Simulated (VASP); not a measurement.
# BN: energy and pressure at two fixed cells

BN, R3m (no. 160), 2 atoms in the cell. R2SCAN; PAW potentials N, B (PBE set).

The cell is changed on purpose: last atom moved by 0.05 Å along a1+a2+a3.

Second cell: the displaced cell, volume scaled by 1.03.

## Input

INCAR:
```
SYSTEM = BN
ADDGRID  = .True.       
ALGO     = Normal         ! electronic algorithm
EDIFF    = 1E-8           ! SCF threshold, eV
ENCUT    = 1200           ! plane-wave cutoff, eV
GGA_COMPAT= .False.      
ISIF     = 2              ! what is computed and relaxed
ISMEAR   = 0              ! smearing method
KPAR     = 4            
LASPH    = .True.         ! aspherical terms in the spheres
LCHARG   = .False.        ! write CHGCAR
LMAXTAU  = 8            
LMIXTAU  = .True.       
LREAL    = .False.        ! projectors in reciprocal space
LWAVE    = .False.        ! write WAVECAR
METAGGA  = R2SCAN         ! meta-GGA
NBANDS   = 11             ! bands
NELM     = 150            ! most SCF steps
PREC     = Accurate       ! precision mode
SIGMA    = 0.02           ! smearing width, eV
```

KPOINTS:
```
Automatic mesh
0
Gamma
  14 14 14
  0 0 0
```

POSCAR.step1:
```
BN
1.0
    0.0000000000      1.8309526724      1.8309526724
    1.8309526724      0.0000000000      1.8309526724
    1.8309526724      1.8309526724      0.0000000000
N B
1 1
Direct
    0.2500000000      0.2500000000      0.2500000000
    0.0079612500      0.0079612500      0.0079612500
```

POSCAR.step2:
```
BN
1.0
    0.0000000000      1.8130010000      1.8130010000
    1.8130010000      0.0000000000      1.8130010000
    1.8130010000      1.8130010000      0.0000000000
N B
1 1
Direct
    0.2500000000      0.2500000000      0.2500000000
    0.0079612500      0.0079612500      0.0079612500
```

Commands (each step's output is kept before the next begins):
```
cat potpaw_PBE.64/N/POTCAR potpaw_PBE.64/B/POTCAR > POTCAR
cp POSCAR.step1 POSCAR
mpirun -np 4 vasp_std > vasp.out
rm WAVECAR CHG
cp POSCAR.step2 POSCAR
mpirun -np 4 vasp_std > vasp.out
```

## Result

- Energy of the cell in POSCAR.step1 less that of the cell in POSCAR.step2 (eV/atom): 0.0094
- Pressure on the cell in POSCAR.step2 (GPa): -3.0
- Gap of the cell in POSCAR.step2 on the mesh (eV): 4.68

POSCAR.step1 is the displaced cell, volume scaled by 1.03; POSCAR.step2 is the given cell with its last atom moved by 0.05 A along a1+a2+a3, and the other values belong to it.

Limits: One atom is displaced by 0.05 Å on purpose; pressure, forces and gap belong to that cell (POSCAR.step2), and the energy difference is that of POSCAR.step1 less this one; the gap is that of the mesh's own k points, so odd and even meshes can disagree.

VASP 6.6.1 took 247 s on 4 cores (AMD EPYC 9R45 (Zen 5)), a shared host.
